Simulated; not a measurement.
The elements of this relaxed trial crystal are hidden behind letters.

```
lattice vectors (Å)
   2.9222    0.0000    0.0000
   0.0000    2.9222    0.0000
   0.0000    0.0000   11.4335
fractional positions
X 0.0000 0.0000 0.0000
Z 0.5000 0.5000 0.1138
Z 0.5000 0.5000 0.3716
Z 0.5000 0.5000 0.6284
Z 0.5000 0.5000 0.8862
Q 0.0000 0.0000 0.2422
Q 0.0000 0.0000 0.5000
Q 0.0000 0.0000 0.7578
```

The calculation used DFT PBE, scalar-relativistic, plane waves, PAW. Cutoff 420 eV, Γ-centred 12×12×4 mesh (8-atom cell), Gaussian smearing of 0.10 eV, no spin polarisation.

| Quantity | Value |
| --- | --- |
| Space group | P4/mmm (No. 123) |
| Conventional cell | a = 2.922 Å, c = 11.434 Å |
| Volume per atom | 12.20 Å³ |
| Density | 8.07 g/cm³ |
| Formation energy | −0.56 eV/atom |
| Gap on the 12×12×4 mesh of the 8-atom cell | 0 eV (a metal) |

Energies are uncorrected and count from the elements' standard states at the same level.

**Question.** X is a d-block element of period 4, Z is a p-block element of period 3 and Q is a d-block element of period 5. Which elements are they?

**Answer.** X = Co, Z = Si, Q = Ru, so the formula is CoSi4Ru3. Density times volume gives a mean mass of 8.07 × 12.20/1.6605 = 59.3 u per atom, and this set has 59.3 u. Co has 8 Si at 2.44 Å, 2 Ru at 2.77 Å and 4 Co at 2.92 Å; Si on its first site is surrounded by 4 Co at 2.44 Å, 4 Ru at 2.54 Å, 1 Si at 2.60 Å and 5 Si at 2.92–2.95 Å; Ru on a site of symmetry 4mm is surrounded by 8 Si at 2.54 Å, 1 Co at 2.77 Å and 5 Ru at 2.92–2.95 Å; 2 more sites not described. Other sets within the hints have nearly the same mass, so mass alone doesn't settle it; this one was computed.

Trial moments died out on the coarse mesh, so the last step has no spin; another magnetic start might hold. A later test with randomly moved atoms came back to the same energy, though modes that don't fit the test's cell weren't probed.

Wall time of the runs with 8 atoms in the input, where recorded: PBE single point, 23 s; PBE cell relaxation (2 runs), 1.9 to 2.3 min each. They ran on one thread of Arm Neoverse V2. Launch command: `dft run input.yaml --threads 1 --pin off --max-ram 2560MiB --backend cpu --events-out ev --progress --plain --runs-dir out`. This isn't a like-for-like benchmark. The hosts were shared, so the times are rough. The program was a development build.
